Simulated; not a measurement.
An input:

```yaml
crystal:
  lattice:
    - [-1.7417720827, 1.7417720827, 1.7417720827]
    - [1.7417720827, -1.7417720827, 1.7417720827]
    - [1.7417720827, 1.7417720827, -1.7417720827]
  atoms:
    - { symbol: Li, position: [0.0, 0.0, 0.0] }
hamiltonian:
  xc: revpbe
  pseudopotentials:
    kind: paw_fr
    paw:
      Li: "pseudopotentials/Li.paw"
basis:
  ecutwfc: 420
  fft_grid_basis: typed
kpoints:
  mp_grid: { grid: [13, 13, 13], shift: [0, 0, 0] }
magnetization:
  noncollinear: true
  spin_orbit: true
scf:
  occupations: { method: fermi_dirac, width: 0.1 }
```

Terminal output

```
Engine: dft, x86_64-unknown-linux-gnu
Pseudopotentials: kind: paw_fr
Pseudopotential: Li, paw_fr, valence charge 3, recommended cutoff 420 eV (normal) 
Functional definition: revPBE
  parameter kappa = 1.245
  parameter beta = 0.06672455060314922
  exchange = pbe_x(kappa = kappa, mu = beta*pi^2/3)
  correlation = pbe_c(beta = beta)
non-collinear run that drives no moment, with spin-orbit: no starting moment large enough to seed its density (crystal.atoms[].spin), no starting occupations that ask for one, no magnetisation constraint and no magnetic field, so the semilocal B_xc is pinned to zero
Crystal: 1 atoms, lattice volume = 21.137 Å³
Basis set: ecut = 420 eV, 381 PW (Γ)
Bands: 12, of which v1, the nominal top of the filled ones, is band 3 counted from 1 (2 counted from 0)
Symmetry: 48 space group operations + 48 with time reversal
Magnetic group: BNS 229.141 (UNI 1643), of the structure as read, at distance tolerance 2.8e-5 Å
k-points: 84 of 2197
Projection manifold: j_resolved (fully-relativistic pseudo-atomic orbitals)
Non-local potential: Li, projectors of the file, l = 0: 3, l = 1: 4, l = 2: 2
PAW form: soft (Blöchl's): semilocal exchange-correlation on the pseudo side does not see the compensation charge
PAW one-centre angular grid: Li, 110 points (default); XC on 64 Gauss nodes
Initial density: superposition of atomic densities (chi_scale 0.1, normalization cell)
Initial wavefunctions: pseudopotential atomic-orbital guess
Functional: x = revpbe(κ = 1.245, μ = 0.2195149727645171), c = pbe(β = 0.06672455060314922)
SCF iter   1: F=—  HF=-205.272912 eV  |F-HF|=—  |Δ(HF+E_count)|=         —  Δρ=3.40e-3  dr2=3.35e-3  dr2_m=0.00e0 (ungated)  ethr=3.10e-3  |M|=0.00e0 ∫|m|=0.00e0 μB  |m|>n=0.0e0 m-floor=0.0e0 τ_xc=0.0e0  β_m=0.30  ⟨swp⟩=4.2  Hψ=2680  notcnv=0  defer=6
SCF iter   2: F=—  HF=-205.268906 eV  |F-HF|=—  |Δ(HF+E_count)|=   4.01e-3  Δρ=2.38e-3  dr2=1.66e-3  dr2_m=0.00e0 (ungated)  ethr=1.12e-4  |M|=0.00e0 ∫|m|=0.00e0 μB  |m|>n=0.0e0 m-floor=0.0e0 τ_xc=0.0e0  β_m=0.65  ⟨swp⟩=1.0  Hψ=840  notcnv=0  defer=42
SCF iter   3: F=—  HF=-205.266507 eV  |F-HF|=—  |Δ(HF+E_count)|=   2.40e-3  Δρ=1.11e-4  dr2=8.64e-7  dr2_m=0.00e0 (ungated)  ethr=5.53e-5  |M|=0.00e0 ∫|m|=0.00e0 μB  |m|>n=0.0e0 m-floor=0.0e0 τ_xc=0.0e0  β_m=0.74  ⟨swp⟩=2.2  Hψ=521  notcnv=0  defer=42
SCF iter   4: F=—  HF=-205.266506 eV  |F-HF|=—  |Δ(HF+E_count)|=   1.16e-6  Δρ=2.02e-5  dr2=2.94e-8  dr2_m=0.00e0 (ungated)  ethr=3.33e-9  |M|=0.00e0 ∫|m|=0.00e0 μB  |m|>n=0.0e0 m-floor=0.0e0 τ_xc=0.0e0  β_m=0.86  ⟨swp⟩=2.0  Hψ=805  notcnv=0
SCF iter   5: F=-205.266506 eV  HF=-205.266506 eV  |F-HF|=1.23e-10  |Δ(HF+E_count)|=   7.03e-8  Δρ=1.05e-6  dr2=8.56e-11  dr2_m=0.00e0 (ungated)  ethr=9.79e-10  |M|=0.00e0 ∫|m|=0.00e0 μB  |m|>n=0.0e0 m-floor=0.0e0 τ_xc=0.0e0  ⟨swp⟩=1.0  Hψ=1070  notcnv=0
SCF 1 converged in 5 iterations: F = -205.266506 eV  dr2 = 8.56e-11
SCF converged after 5 iterations
Magnetization: |M| = 0.0000 μB,  M = (+0.0000, +0.0000, +0.0000) μB
Absolute magnetization: 0.0000 μB (∫|m|)
  site 0: m = (+0.0000, +0.0000, +0.0000) μB, |m| = 0.0000 μB  (R = 1.24 Å)
Free energy (F): -205.266506 eV
Harris-Foulkes:  -205.266506 eV  (|F-HF|=1.23e-10)
Internal energy: -205.251107 eV  (E = F + TS)
E sigma→0 (E₀):  -205.258806 eV
Entropy (-TS):   -0.015400 eV (-15.400 meV/atom)
Fermi energy:    0.997170 eV
--- Per-component energies (eV) ---
  E_band       = -91.900626
  E_kinetic    = 21.072751
  E_local      = -133.493518  (includes V_loc(G=0)·N_el)
  E_nonlocal   = -33.292319
  E_hartree    = 39.689885
  E_xc         = -10.079174
  E_vxc        = -12.890519  (∫ρ·V_xc dr)
  E_paw        = -21.454320  (= ΣΔE_a)
  E_vpaw       = -12.676712  (= ΣTr[D̂ρ^β])
  E_aug_tail   = 0.000013  (compensation charges beyond the density's cutoff)
  E_ewald      = -67.694426
  E_smearing   = -0.015400  (= −TS)
  E_closure    = -0.000000  (closes the sum)
  Σ components = -205.266506   (vs F -205.266506, Δ=0.00e0)
```

The run behind this took 2.8 s on one thread (processor not recorded). The program was a development build.
